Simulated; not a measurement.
Two free-standing sheets computed with a plane-wave code: GeCl₂ (2H monolayer, relaxed with r2SCAN, a = 3.741 Å); Y₂CF₂ (MXene monolayer, relaxed with r2SCAN, a = 3.565 Å). Levels count from the vacuum; they are Kohn-Sham or hybrid levels of free sheets, without interface dipoles, strain from stacking or quasiparticle shifts. All cells are spin-unpolarised, without nuclear motion, and some may be hypothetical.

```json
{"level": "PBE", "GeCl2 valence top (eV)": "-7.26", "GeCl2 conduction bottom (eV)": "-4.37", "Y2CF2 valence top (eV)": "-4.15", "Y2CF2 conduction bottom (eV)": "-3.01"}
{"level": "r2SCAN", "GeCl2 valence top (eV)": "-7.52", "GeCl2 conduction bottom (eV)": "-4.42", "Y2CF2 valence top (eV)": "-4.18", "Y2CF2 conduction bottom (eV)": "-2.76"}
{"level": "HSE06", "GeCl2 valence top (eV)": "-7.95", "GeCl2 conduction bottom (eV)": "-4.22", "Y2CF2 valence top (eV)": "-4.49", "Y2CF2 conduction bottom (eV)": "-2.57"}
{"level": "PBE0", "GeCl2 valence top (eV)": "-8.33", "GeCl2 conduction bottom (eV)": "-3.88", "Y2CF2 valence top (eV)": "-4.84", "Y2CF2 conduction bottom (eV)": "-2.22"}
```

(1) Work out the band offsets of the pair with HSE06.

(2) Which type of alignment is that, and where do carriers collect?

(3) What is the lattice mismatch?

(4) Do the edges of GeCl₂ straddle the water redox levels at pH 0, −4.44 and −5.67 eV?

## Answers

(1) Valence offset: -4.49 − (-7.95) = 3.46 eV, with Y₂CF₂ on top. Conduction offset: |-4.22 − (-2.57)| = 1.65 eV, with GeCl₂ lower.

(2) Type II: holes collect in Y₂CF₂ and electrons in GeCl₂, across an interlayer gap of -4.22 − (-4.49) = 0.27 eV. The levels disagree: PBE type III, r2SCAN type III, HSE06 type II, PBE0 type II.

(3) (3.565 − 3.741)/3.741 = -4.7 %, so a stack forms a moiré pattern or strains both layers.

(4) The conduction bottom, -4.22 eV, lies 0.22 eV above H⁺/H₂, and the valence top, -7.95 eV, 2.28 eV below O₂/H₂O: yes, before overpotentials and solvation.

Spin-orbit coupling is left out.

Where an edge lies off the special points, it is a point of the mesh or the k point where a search put PBE's edge or least direct gap, reused for the other functionals, whose own edges may lie a little apart; PBE's own value is read along its path and can be a few hundredths of an eV high.

The meshes of the hybrids are coarse, so their gaps aren't converged to the digits shown.

For some runs the program warns that the potential is rough where the density is thin, which bears on the empty states there.

Cost: 12 timed runs behind this (inputs of 3 to 5 atoms) needed 5.3 s to 2 min of wall time each (median 32 s), on 2 to 4 threads of AMD EPYC 7R13 (Zen 3) or Arm Neoverse V2, plus one NVIDIA H100 GPU for 4 of the runs. Of these: PBE band structure (2 runs), 5.3 to 7.5 s each on 2 to 4 threads; r2SCAN relaxation (2 runs), 9.9 to 39 s each on 2 to 4 threads, plus one NVIDIA H100 GPU for one of the runs; PBE relaxation (2 runs), 25 to 50 s each on 2 to 4 threads, plus one NVIDIA H100 GPU for one of the runs; HSE06 single point (2 runs), 51 s to 2 min each on 2 to 4 threads, plus one NVIDIA H100 GPU for one of the runs. This isn't a like-for-like benchmark. The hosts were shared, and the program was a development build.
